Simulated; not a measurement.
Runs of the program on Mo2C. The cell holds a sheet with vacuum, 3 atoms: a = 2.995 Å, b = 2.995 Å, c = 28.283 Å, α = 90.00°, β = 90.00°, γ = 120.00°. The cell was built by a generator and needn't be a form met in nature.

```tsv
level	cutoff (eV)	basis error allowed	gap on the mesh (eV)	largest force (eV/Å)	work function (eV)
LDA	311	0.002 eV/atom	none	(a)	5.14
PBE	311	0.002 eV/atom	none	0.06	4.83
PBEsol	311	0.002 eV/atom	none	0.43	4.94
PBE	337	0.001 eV/atom	none	0.06	4.83
```

Alike in all rows: task single point; potentials or basis all-electron LAPW, scalar-relativistic; no spin polarisation; cell as given; k mesh 10 × 10 × 1; smearing fermi-dirac 0.05 eV.

Problem. Fill in the values left out.

Solution. (a) 0.71.

A k mesh can miss the band edges, and the runs leave out spin-orbit coupling on Mo.

A gap of «none» marks a metal or a gap under the smearing width.

Timing: 4 timed runs behind this (inputs of 3 atoms) took 15 to 19 s of wall time each, on 4 threads of Intel Xeon at 2.7 GHz. The hosts were shared, so the times are rough. The program was a development build.
